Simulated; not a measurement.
Level of theory: DFT PBE, scalar-relativistic, plane waves, PAW. All cells share a 420 eV cutoff and Γ-centred k meshes spaced at most about 0.3 Å⁻¹ (2π included). No spin polarisation in the final relaxations.

These are static total energies at zero pressure.

Two relaxed structures of AlB2N3:

1.

```xyz
12
Lattice="4.6546 0.0000 0.0000 -2.3271 4.0312 0.0000 -0.3778 -1.8911 7.2680" Properties=species:S:1:pos:R:3 pbc="T T T"
Al   -0.0197   -1.0820    6.4144
Al    2.3076   -1.0828    4.4877
B    -0.1008    0.2877    3.9677
B     2.2261    0.2899    6.9334
B    -0.1007    1.5787    6.9351
B     2.2259    1.5764    3.9681
N     0.7926    0.4459    7.0185
N     3.1196    0.4435    3.8773
N     0.7923    1.4203    3.8843
N    -1.5350    1.4228    7.0240
N     2.7553   -1.0813    6.5079
N     0.4279   -1.0837    4.3940
```

2.

```xyz
12
Lattice="4.0752 -2.3528 0.0000 4.0752 2.3528 0.0000 0.0000 0.0000 6.7674" Properties=species:S:1:pos:R:3 pbc="T T T"
Al    4.0752   -1.4852    5.0755
Al    4.0752    1.4852    1.6918
B     2.7090    0.8567    5.0755
B     5.4414    0.8567    5.0755
B     2.7090   -0.8567    1.6918
B     5.4414   -0.8567    1.6918
N     2.5181    0.5945    1.6918
N     4.0752   -1.4175    1.6918
N     5.6324    0.5945    1.6918
N     2.5181   -0.5945    5.0755
N     4.0752    1.4175    5.0755
N     5.6324   -0.5945    5.0755
```

Question: Which is lower in energy, and by how much?

Answer: Cell 1 is lower, by 48 meV/atom. Cell 1 has space group P1 (No. 1), 11.4 Å³/atom and a gap of 3.04 eV on its mesh; cell 2 has space group Cmcm (No. 63), 10.8 Å³/atom and a gap of 3.47 eV. Counting B or N atoms around Al (for each partner element, those within 1.25 times its shortest distance or 1.15 times the sum of covalent radii, where it is the nearest in units of that sum or under 1.3), cell 1 has Al 4 and cell 2 has Al 3. In cell 1, Al on its first site is surrounded by 3 N at 1.83–1.88 Å and 1 N at 2.07 Å; B on its first site is surrounded by 3 N at 1.44–1.53 Å; around N on its first site lie 2 B at 1.44 Å and 1 Al at 1.83 Å; 9 more sites not described. In cell 2, Al has 3 N at 1.79–1.80 Å; B has 3 N at 1.46–1.48 Å; around N on a site of symmetry m lie 2 B at 1.46 Å and 1 Al at 1.79 Å; 1 more site not described. Both come from invented guesses.

Weakly bound directions are ill-defined at this level, which has no dispersion term (P1, Cmcm), and this can change margins and order among such cells. Kohn–Sham gaps at this level usually fall short of measured ones. Cells relaxed within their symmetry can be saddle points; a later kick test found a lower structure for AlB2N3 Cmcm.

Timing: of two of the runs behind this (PBE cell relaxation; inputs of 12 atoms), the shorter needed 26 s of wall time and the longer 3.7 min, on one thread of Arm Neoverse V1. Launch command: `dft run input.yaml --threads 1 --pin off --max-ram 2560MiB --backend cpu --events-out ev --progress --plain --runs-dir out`. The hosts were shared, and the program was a development build.
